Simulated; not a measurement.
The calculation used an electronic-structure code, DFT PBE, scalar-relativistic, plane waves, PAW. Settings: cutoff 420 eV, Γ-centred meshes spaced at most about 0.3 Å⁻¹, and about 0.25 Å⁻¹ or finer for metals (2π included), Gaussian smearing. No spin polarisation in the final relaxations.

These are static total energies at zero pressure. All come from trial cells, and lower structures may exist.

Question: These unrelaxed guesses for RhC are each relaxed within their symmetry. Order them by the energy at which they end, lowest first.
1.

```cif
data_structure
_symmetry_space_group_name_H-M 'Pm-3m'
_symmetry_Int_Tables_number 221
_cell_length_a 3.0180
_cell_length_b 3.0180
_cell_length_c 3.0180
_cell_angle_alpha 90.000
_cell_angle_beta 90.000
_cell_angle_gamma 90.000
_cell_volume 27.49
loop_
_atom_site_label
_atom_site_type_symbol
_atom_site_symmetry_multiplicity
_atom_site_Wyckoff_symbol
_atom_site_fract_x
_atom_site_fract_y
_atom_site_fract_z
_atom_site_occupancy
Rh1 Rh 1 a 0.00000 0.00000 0.00000 1
C1 C 1 b 0.50000 0.50000 0.50000 1
```

2.

```cif
data_structure
_symmetry_space_group_name_H-M 'Fm-3m'
_symmetry_Int_Tables_number 225
_cell_length_a 4.7750
_cell_length_b 4.7750
_cell_length_c 4.7750
_cell_angle_alpha 90.000
_cell_angle_beta 90.000
_cell_angle_gamma 90.000
_cell_volume 108.87
loop_
_atom_site_label
_atom_site_type_symbol
_atom_site_symmetry_multiplicity
_atom_site_Wyckoff_symbol
_atom_site_fract_x
_atom_site_fract_y
_atom_site_fract_z
_atom_site_occupancy
Rh1 Rh 4 a 0.00000 0.00000 0.00000 1
C1 C 4 b 0.50000 0.00000 0.00000 1
```

Answer: 2 (ends in Fm-3m, rock salt type, 0 meV/atom), 1 (ends in Pm-3m, caesium chloride type, 0.38 eV/atom). Even the lowest end lies +1.07 eV/atom against the elements.

Cells relaxed within their symmetry can be saddle points. Some candidate types were left out of the draw beforehand, so a known form may be missing.

Timing: of two of the runs behind this (PBE cell relaxation; inputs of 2 atoms), the shorter took 17 s of wall time and the longer 21 s, on one thread of Arm Neoverse V1. Launch command: `dft run input.yaml --threads 1 --pin off --max-ram 2048MiB --backend cpu --events-out ev --progress --plain --runs-dir out`. The hosts were shared with other jobs. The program was a development build.
